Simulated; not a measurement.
A relaxed cell of SnGe2Te3 is given with its symmetry left out. The cell was found from a structure generator's guess, not taken from experiment.

Level of theory: DFT PBE, scalar-relativistic, plane waves, PAW. Cutoff 420 eV, Γ-centred mesh, Gaussian smearing, no spin polarisation.

```cif
data_structure
_symmetry_space_group_name_H-M 'P 1'
_symmetry_Int_Tables_number 1
_cell_length_a 9.7230
_cell_length_b 9.7230
_cell_length_c 9.7230
_cell_angle_alpha 154.101
_cell_angle_beta 154.101
_cell_angle_gamma 36.952
_cell_volume 175.12
loop_
_atom_site_label
_atom_site_type_symbol
_atom_site_fract_x
_atom_site_fract_y
_atom_site_fract_z
_atom_site_occupancy
Sn1 Sn 0.00000 0.00000 0.00000 1
Ge1 Ge 0.66857 0.66857 0.00000 1
Ge2 Ge 0.33143 0.33143 0.00000 1
Te1 Te 0.82809 0.82809 0.00000 1
Te2 Te 0.50000 0.50000 0.00000 1
Te3 Te 0.17191 0.17191 0.00000 1
```

Energies over the elements count from the elements' standard structures at the same level, with no fitted energy shifts. The references include grey tin.

(1) Find its symmetry and describe it.

(2) How far does it lie from the elements in energy?

(3) Is it a metal?

## Answers

(1) I4/mmm (No. 139), with Sn and Ge ordered on rock salt sites. Conventional cell: a = 4.358 Å, c = 18.444 Å. Sn has 6 Te at 3.08–3.17 Å; Ge has 6 Te at 2.94–3.11 Å; Te on a site of symmetry 4mm is surrounded by 5 Ge at 2.94–3.08 Å and 1 Sn at 3.17 Å; Te on a site of symmetry 4/mmm is surrounded by 4 Sn at 3.08 Å and 2 Ge at 3.11 Å.

(2) −0.124 eV/atom.

(3) No, the gap on the 12×12×12 mesh is 0.24 eV.

The last run used a 12×12×12 mesh for its 6-atom cell and Gaussian smearing of 0.01 eV. These runs have no spin–orbit coupling, which can matter for Te. Kohn–Sham gaps at this level usually fall short of measured ones. The missing spin–orbit coupling can work the other way here. The reference form of Te is held partly by dispersion forces, which this level lacks. Small gaps are read on the mesh alone, and bands can cross between its points. A structure relaxed within its symmetry needn't be a true minimum. Another cell of SnGe2Te3 relaxed alike, in P3m1, lies 23 meV/atom lower, so this cell isn't the stable form at this level.

Wall times with 6 atoms in the input, where recorded: PBE single point, 31 s; PBE cell relaxation (3 runs), 2.3 to 15 min each. They ran on one thread of AMD EPYC (Zen 3). Launch command: `dft run input.yaml --threads 1 --pin off --max-ram 2560MiB --backend cpu --events-out ev --progress --plain --runs-dir out`. Each time covers all that its run computed. The hosts were shared, and the program was a development build.
